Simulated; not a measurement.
Input

```yaml
crystal:
  lattice:
    - [3.223788701, 0.0, 0.0]
    - [-1.6118943505, 2.7918829115, 0.0]
    - [0.0, 0.0, 5.234215417]
  atoms:
    - { symbol: Mg, position: [0.3333333333, 0.6666666667, 0.25] }
    - { symbol: Mg, position: [0.6666666667, 0.3333333333, 0.75] }
hamiltonian:
  xc: revpbe
  pseudopotentials:
    kind: paw
    paw:
      Mg: "pseudopotentials/Mg.paw"
basis:
  ecutwfc: 420
  fft_grid_basis: typed
kpoints:
  mp_grid: { grid: [18, 18, 10], shift: [0, 0, 0] }
magnetization:
  spin_polarized: false
scf:
  occupations: { method: fermi_dirac, width: 0.1 }
```

and its output:

```
Engine: dft, aarch64-unknown-linux-gnu
Pseudopotentials: kind: paw
Pseudopotential: Mg, paw, valence charge 10, recommended cutoff 420 eV (normal) 
Functional definition: revPBE
  parameter kappa = 1.245
  parameter beta = 0.06672455060314922
  exchange = pbe_x(kappa = kappa, mu = beta*pi^2/3)
  correlation = pbe_c(beta = beta)
Crystal: 2 atoms, lattice volume = 47.110 Å³
Basis set: ecut = 420 eV, 941 PW (Γ)
Bands: 14, of which v1, the nominal top of the filled ones, is band 10 counted from 1 (9 counted from 0)
Symmetry: 24 space group operations
Space group: P63/mmc (ITA 194), of the structure as read, at distance tolerance 3.6e-5 Å
k-points: 222 of 3240
Non-local potential: Mg, projectors of the file, l = 0: 3, l = 1: 2, l = 2: 1
PAW form: soft (Blöchl's): semilocal exchange-correlation on the pseudo side does not see the compensation charge
PAW frozen core: Mg, regenerated for the run's functional, and the local potential with it (the file was generated under x = pbe(κ = 0.804, μ = 0.2195149727645171), c = pbe(β = 0.06672455060314922))
PAW one-centre angular grid: Mg, 110 points (default); XC on 64 Gauss nodes
Initial density: superposition of atomic densities (neutral atoms: chi_scale 0, normalization atom), corrected by the library's trained network
Initial wavefunctions: pseudopotential atomic-orbital guess
Functional: x = revpbe(κ = 1.245, μ = 0.2195149727645171), c = pbe(β = 0.06672455060314922)
SCF iter   1: F=—  HF=-3851.698291 eV  |F-HF|=—  |Δ(HF+E_count)|=         —  Δρ=2.38e-3  dr2=1.17e-3  ethr=1.77e-3  ⟨swp⟩=5.0  Hψ=15472  notcnv=0
SCF iter   2: F=—  HF=-3851.697371 eV  |F-HF|=—  |Δ(HF+E_count)|=   9.20e-4  Δρ=9.36e-4  dr2=3.09e-4  ethr=5.84e-6  ⟨swp⟩=2.0  Hψ=6999  notcnv=0
SCF iter   3: F=—  HF=-3851.697449 eV  |F-HF|=—  |Δ(HF+E_count)|=   7.81e-5  Δρ=3.01e-4  dr2=3.58e-5  ethr=1.55e-6  ⟨swp⟩=1.7  Hψ=3963  notcnv=0
SCF iter   4: F=—  HF=-3851.697462 eV  |F-HF|=—  |Δ(HF+E_count)|=   1.37e-5  Δρ=1.28e-5  dr2=2.49e-8  ethr=1.79e-7  ⟨swp⟩=2.0  Hψ=3825  notcnv=0
iter 5 did not close the SCF: its close was put off for the readings that it lacked (scf_convergence_deferred on its scf_iter line)
SCF iter   5: F=-3851.697462 eV  HF=-3851.697462 eV  |F-HF|=1.04e-10  |Δ(HF+E_count)|=   2.78e-8  Δρ=1.99e-6  dr2=1.02e-9  ethr=1.24e-10  ⟨swp⟩=2.0  Hψ=5248  notcnv=0
SCF iter   6: F=-3851.697462 eV  HF=-3851.697462 eV  |F-HF|=9.09e-13  |Δ(HF+E_count)|=  1.85e-10  Δρ=6.10e-8  dr2=9.55e-13  ethr=5.10e-12  ⟨swp⟩=1.0  Hψ=9344  notcnv=0
SCF 1 converged in 6 iterations: F = -3851.697462 eV  dr2 = 9.55e-13
SCF converged after 6 iterations
Free energy (F): -3851.697462 eV
Harris-Foulkes:  -3851.697462 eV  (|F-HF|=9.09e-13)
Internal energy: -3851.669563 eV  (E = F + TS)
E sigma→0 (E₀):  -3851.683513 eV
Entropy (-TS):   -0.027899 eV (-13.950 meV/atom)
Fermi energy:    5.533149 eV
--- Per-component energies (eV) ---
  E_band       = -718.083548
  E_kinetic    = 149.003234
  E_local      = -3261.170584  (includes V_loc(G=0)·N_el)
  E_nonlocal   = 191.289545
  E_hartree    = 1165.458447
  E_xc         = -56.677196
  E_vxc        = -72.884399  (∫ρ·V_xc dr)
  E_paw        = -588.730506  (= ΣΔE_a)
  E_vpaw       = -55.238267  (= ΣTr[D̂ρ^β])
  E_aug_tail   = -0.000010  (compensation charges beyond the density's cutoff)
  E_ewald      = -1450.805766
  E_core_change = -0.036727  (= ΣΔE_core)
  E_smearing   = -0.027899  (= −TS)
  E_closure    = 0.000000  (closes the sum)
  Σ components = -3851.697462   (vs F -3851.697462, Δ=0.00e0)
```

A run of the calculation behind this (2 atoms in its input) took 2.2 s (wall time) on 4 threads (processor not recorded). The program was a development build.
